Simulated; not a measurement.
# Charge transition levels of an added O started as a split pair with an O atom in β-Ga2O3 (first site at 0.496, 0.333, 0.628 in fractions of the cell)

Supercell of 121 atoms (a = 12.277 Å, b = 9.142 Å, c = 11.621 Å, α = 90.00°, β = 103.72°, γ = 90.00°), the single k point (¼, ¼, ¼) without its symmetry partners, the program with PAW and plane waves, without spin–orbit coupling. Each charge state was relaxed with PBEsol; where several starts ran, each row takes the lowest. The valence top and gap of the host come from its small cell on a dense mesh, with the band extrema sought between the mesh points, lined up by the mean potential. Energies hold the monopole and alignment terms (assumed dielectric constant 10.2) and put the Fermi level at the host's valence top.

PBEsol (host gap 2.22 eV):

```csv
charge,energy less that of q = +1 (eV),moment (μB),nearest atoms to the placed atom or the middle of the vacant sites (Å)
+1,0.000,1.0,"O 1.38, Ga 1.94, O 2.32, Ga 2.33, O 2.35, Ga 2.67"
0,0.353,0 (no spin),"O 1.47, Ga 1.87, Ga 2.03, O 2.42, O 2.55, O 2.70"
−1*,3.648,0.0,"O 1.47, Ga 1.87, Ga 2.03, O 2.42, O 2.55, O 2.70"
−2*,7.213,0 (no spin),"O 1.47, Ga 1.87, Ga 2.03, O 2.42, O 2.55, O 2.71"
```

Task: Where do the PBEsol transition levels lie? A level (q/q′) is [E(q′) − E(q)]/(q − q′).

Result: Among the charges computed, from the valence top: (+1/0) at 0.35 eV; (0/−1) at 3.29 eV (with a starred state), above the gap; (−1/−2) at 3.57 eV (with a starred state), above the gap.

* the charge sits partly or wholly in a band of the host, so this cell can't place a level with this state, and a match or miss with it says little.

A level within a few tenths of an eV of an edge may be shallow, or near the edge only because that functional's gap is too small. A cell of this size at one k point can't place a shallow carrier.

Semilocal functionals tend to spread a hole or an electron that a hybrid traps.

Each state relaxed from few starts and may have missed a lower structure; the structure can change with the charge, also beyond the atoms listed.

By PBEsol the host's top filled band at this k point lies 0.05 eV below the valence top and its lowest empty band 0.91 eV above the conduction edge. A charge in those bands shifts the levels by as much, and the point-charge term doesn't apply to it.

A level outside the gap means that one of its two charge states isn't stable for a Fermi level in the gap, in this cell.

The added oxygen forms a peroxide-like pair with a lattice oxygen, and its only level inside the gap is a deep donor level low in the gap, at 0.35 eV. Among the states computed, the pair is therefore neutral over most of the gap and positive only in strongly p-type conditions. Ionisation shortens the O–O distance from 1.47 to 1.38 Å and leaves a moment of 1.0 μB. Both changes suggest that the electron leaves the filled O–O π* orbital, raising the bond order towards that of superoxide.

In the negative states the pair hardly changes. Filling its σ* orbital should break the O–O bond, so the extra electrons probably sit in conduction states of the host. Oxygen interstitials in this oxide are generally expected to accept two electrons in n-type material by splitting into separate oxide ions, a configuration these relaxations apparently did not reach. The results thus describe the intact pair, and do not show that interstitial oxygen is unable to compensate donors.

Wall-clock times, where recorded: PBEsol single point (3 runs, 2 to 10 atoms), 2.8 to 8.4 s each on 2 to 8 threads, plus one NVIDIA GB300 GPU for 2 of the runs; PBEsol relaxation (4 runs, 121 atoms), 10 to 24 s each on one NVIDIA GB200 GPU, with 8 threads. They ran on 2 to 8 threads of Arm Neoverse V2 (where recorded), plus one NVIDIA GB200 or GB300 GPU for 6 of the runs. Launch command of the longest: `dft run in.yaml --threads 8 --pin off --max-ram 118750MiB --runs-dir r --events-out ev --progress --plain --backend cuda --devices 0, --max-vram 170GiB`. Each time covers all that its run computed. Some machines were shared with other jobs. The program was a development build.
